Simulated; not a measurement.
# BeS: a single-point run

The task is a single-point run on BeS. The structure is shown as the input types it. The cell is built on a prototype (NiAs type) and needn't be the phase found in nature.

Program: an electronic-structure code. Level of theory: density functional or hybrid calculation with the settings of its input, plane waves (as first typed). These are calculated values, not measurements.

4 further runs of the same task are left out: 2 for a known fault of the program, 2 that didn't finish.

## (1) The system as given

The structure is hexagonal, space group P6_3/mmc (No. 194). Conventional cell: a = 3.300 Å, b = 3.300 Å, c = 5.255 Å, α = 90.00°, β = 90.00°, γ = 120.00°. Be (site symmetry -3m) has 6 S at 2.31 Å and 2 Be at 2.63 Å as nearest neighbours. S (site symmetry -6m2) has 6 Be at 2.31 Å as nearest neighbours.

As a file:

```cif
data_structure
_symmetry_space_group_name_H-M 'P 1'
_symmetry_Int_Tables_number 1
_cell_length_a 3.3002
_cell_length_b 3.3002
_cell_length_c 5.2552
_cell_angle_alpha 90.000
_cell_angle_beta 90.000
_cell_angle_gamma 120.000
_cell_volume 49.57
loop_
_atom_site_label
_atom_site_type_symbol
_atom_site_fract_x
_atom_site_fract_y
_atom_site_fract_z
_atom_site_occupancy
Be1 Be 0.00000 0.00000 0.00000 1
Be2 Be 0.00000 0.00000 0.50000 1
S1 S 0.33333 0.66667 0.25000 1
S2 S 0.66667 0.33333 0.75000 1
```

## (2) Input and run

Contents of input.yaml:

```yaml
crystal:
  lattice:
    - [3.300235956, 0.0, 0.0]
    - [-1.650117978, 2.8580881764, 0.0]
    - [0.0, 0.0, 5.2552221102]
  atoms:
    - { symbol: Be, position: [0.0, 0.0, 0.0] }
    - { symbol: Be, position: [0.0, 0.0, 0.5] }
    - { symbol: S, position: [0.3333333333, 0.6666666667, 0.25] }
    - { symbol: S, position: [0.6666666667, 0.3333333333, 0.75] }
kpoints:
  mp_grid: { grid: [6, 6, 2] }
hamiltonian:
  xc: hse06
scf:
  occupations: { method: fixed }
  n_extra_bands: 5
  mixing: { beta: 0.005 }
  max_iter: 81
output:
  forces: true
  stress: true
  eigenvalues: true
```

Launch:

```bash
dft run input.yaml --threads 4 --pin off --max-ram 3686MiB --backend cpu --events-out ev --progress --plain --runs-dir out
```

What happens when this is run?

The program finished normally, with warnings (stress exchange threshold loose, stress scf threshold loose). Its log warns: «output.stress: scf.convergence.dr2_threshold = 1e-7 eV (the SCF's general default) is looser than the 4e-10 eV advised for a printed stress (1e-10 eV for each atom of the ...»

The suspect setting: scf.mixing.beta is 0.005. What could go wrong: mixing too weak. Here it converged all the same; such a setting changes the road, not the converged state.

The test: delete scf.mixing.beta (the default then holds).

Run times: of two timed runs behind this (inputs of 4 atoms), the shorter took 5 s of wall time and the longer 5.2 s, on 4 threads of Arm Neoverse V1. For example: HSE06 single point, 5 s. The hosts were shared, so the times are rough. The program was a development build.
